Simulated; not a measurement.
Cu Kα1 powder pattern (kinematic, no thermal factors).
2θ (°) (relative intensity): 14.92 (2), 21.11 (2), 22.41 (3), 25.95 (100), 30.02 (18), 30.11 (9), 30.97 (1), 31.02 (1), 33.69 (1), 37.82 (1), 42.97 (18), 43.04 (37), 50.89 (31), 51.00 (15), 53.36 (8), 62.40 (6), 62.59 (3), 68.75 (6), 68.84 (12), 70.78 (3), 70.83 (3), 70.97 (3), 78.80 (12), 78.93 (6), 84.60 (7), 84.68 (4), 84.86 (4)

The pattern is computed from a structure relaxed with the program, DFT PBE, scalar-relativistic, plane waves, PAW. No spin polarisation. Its elements are Cd, Hg, S.

Q: Give the structure.

A: Cd₃HgS₄.
Space group P-4m2 (No. 115). a = 4.206 Å, b = 4.206 Å, c = 11.863 Å, α = 90.00°, β = 90.00°, γ = 90.00°
```
atom  site  symmetry       x       y       z
  Cd    1a      -4m2  0.0000  0.0000  0.0000
  Cd    2f      2mm. 0.5000  0.5000  0.2485
  Hg    1d      -4m2  0.0000  0.0000  0.5000
   S    2g      2mm. 0.5000  0.0000  0.3724
   S    2g      2mm. 0.5000  0.0000  0.8757
```

A pattern alone doesn't exclude other cells with like lines; this is the one computed.

It was reached by relaxing an invented guess, and it needn't be the stable form of this composition.

Wall-clock times with 8 atoms in the input, where recorded: PBE cell relaxation, 6 min; PBE single point, 7.6 min. They ran on one thread of AMD EPYC (Zen 3). Each time covers all that its run computed. The hosts were shared, so the times are rough. The program was a development build.
